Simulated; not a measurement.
Theory: DFT PBE, scalar-relativistic, plane waves, PAW. Settings: cutoff 420 eV, Γ-centred meshes spaced at most about 0.3 Å⁻¹, and about 0.25 Å⁻¹ or finer for metals (2π included), Gaussian smearing. No spin polarisation.

Each guess is relaxed in cell and atoms at zero pressure, on a coarse mesh first where it starts far from rest and then on a converged one. The steps can't lower the symmetry of the start, but it can rise. Energies are static (0 K, no zero-point motion).

Two unrelaxed guesses for TaAl₃N₄:

A.

```cif
data_structure
_symmetry_space_group_name_H-M 'P-6m2'
_symmetry_Int_Tables_number 187
_cell_length_a 3.1352
_cell_length_b 3.1352
_cell_length_c 12.3061
_cell_angle_alpha 90.000
_cell_angle_beta 90.000
_cell_angle_gamma 120.000
_cell_volume 104.76
loop_
_atom_site_label
_atom_site_type_symbol
_atom_site_symmetry_multiplicity
_atom_site_Wyckoff_symbol
_atom_site_fract_x
_atom_site_fract_y
_atom_site_fract_z
_atom_site_occupancy
Ta1 Ta 1 a 0.00000 0.00000 0.00000 1
Al1 Al 2 g 0.00000 0.00000 0.25000 1
Al2 Al 1 b 0.00000 0.00000 0.50000 1
N1 N 2 i 0.66667 0.33333 0.87500 1
N2 N 2 i 0.66667 0.33333 0.37500 1
```

B.

```cif
data_structure
_symmetry_space_group_name_H-M 'P4/mmm'
_symmetry_Int_Tables_number 123
_cell_length_a 3.3333
_cell_length_b 3.3333
_cell_length_c 9.4281
_cell_angle_alpha 90.000
_cell_angle_beta 90.000
_cell_angle_gamma 90.000
_cell_volume 104.76
loop_
_atom_site_label
_atom_site_type_symbol
_atom_site_symmetry_multiplicity
_atom_site_Wyckoff_symbol
_atom_site_fract_x
_atom_site_fract_y
_atom_site_fract_z
_atom_site_occupancy
Ta1 Ta 1 d 0.50000 0.50000 0.50000 1
Al1 Al 2 g 0.00000 0.00000 0.25000 1
Al2 Al 1 c 0.50000 0.50000 0.00000 1
N1 N 1 a 0.00000 0.00000 0.00000 1
N2 N 2 h 0.50000 0.50000 0.25000 1
N3 N 1 b 0.00000 0.00000 0.50000 1
```

Problem. Where do they end, and which end is lower?

Solution. B ends lower, by 242 meV/atom. A: P-6m2 at 13.1 Å³/atom → P-6m2 at 9.6 Å³/atom; B: P4/mmm at 13.1 Å³/atom → P4/mmm at 9.3 Å³/atom. Counting N atoms around Al and Ta (those within 1.25 times the shortest such distance or 1.15 times the sum of covalent radii), the end of A and the end of B both have Ta 6, Al 6. End of A. Conventional cell: a = 2.880 Å, c = 10.658 Å. Ta is surrounded by 6 N at 2.21 Å, 2 Al at 2.74 Å and 6 Ta at 2.88 Å; Al on a site of symmetry 3m has 6 N at 2.10 Å, 1 Al at 2.59 Å and 1 Ta at 2.74 Å; around N on its first site lie 3 Al at 2.10 Å and 3 Ta at 2.21 Å; 2 more sites not described. End of B. Conventional cell: a = 2.960 Å, c = 8.489 Å. Ta is surrounded by 4 N at 2.09 Å, 2 N at 2.26 Å, 4 Ta at 2.96 Å and 8 Al at 3.06 Å; Al on a site of symmetry 4mm is surrounded by 5 N at 2.01–2.09 Å, 1 N at 2.23 Å, 8 Al at 2.90–2.96 Å and 4 Ta at 3.06 Å; N on a site of symmetry 4/mmm has 6 Al at 2.01–2.09 Å; 3 more sites not described.

Ends held by symmetry can be saddle points. Neither end is the lowest form computed: that has space group P-3m1 (No. 164) and lies 35 meV/atom below the better end. These runs have no spin–orbit coupling, which can matter for Ta. Some structure types and database cells were kept out of the candidates from the start, so a known form may be missing.
